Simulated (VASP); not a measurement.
Input of a VASP 6.6.1 run:

INCAR

```
SYSTEM = KI
  PREC = Accurate
  ENCUT = 520
  EDIFF = 1E-6
  ISMEAR = -1
  SIGMA = 0.01
  LREAL = .FALSE.
  LASPH = .TRUE.
  NELM = 100
  ALGO = Normal
  ISIF = 2
  LWAVE = .FALSE.
  LCHARG = .FALSE.
  GGA = PE
  NBANDS = 15
  ISYM = 0
```

KPOINTS

```
Automatic mesh
0
Gamma
  8 8 8
  0.5 0.5 0.5
```

The input POSCAR:

```
KI
1.0
    0.0000000000      3.5245500000      3.5245500000
    3.5245500000      0.0000000000      3.5245500000
    3.5245500000      3.5245500000      0.0000000000
K I
1 1
Direct
    0.0000000000      0.0000000000      0.0000000000
    0.5000000000      0.5000000000      0.5000000000
```

Potentials or basis: VASP PAW PBE potentials, release 64 (K_sv, I).

Command:

```sh
$ cat potpaw_PBE.64/K_sv/POTCAR potpaw_PBE.64/I/POTCAR > POTCAR
$ mpirun -np 1 vasp_std > vasp.out
```

Question: What does it give for the band gap on the k mesh?

Answer: 4.10 eV.

Question: What does it give for the pressure?

Answer: 0.7 GPa.

Caveat: spin-orbit coupling is left out, which moves the levels of the heavy elements; a shifted mesh leaves out Γ, where band edges can lie.

**The experiment to reproduce.**

A printed reference work, monograph reports, for a bulk crystal of KI: band gap 6.32 eV.

Against the measured gap of KI, 6.32 eV (a printed reference work, monograph), the calculated 4.10 eV is off by -2.22 eV. Spin-orbit coupling on I is left out. The value is that of PBE on a finite k mesh, which can miss the band edges, without temperature or zero-point motion. Semilocal functionals fall short of measured gaps as a rule.

The PBE single point behind this (2 atoms in its input) needed 17 min of wall time on one MPI rank of Intel Xeon Platinum 8488C (Sapphire Rapids). The host was shared with other jobs.
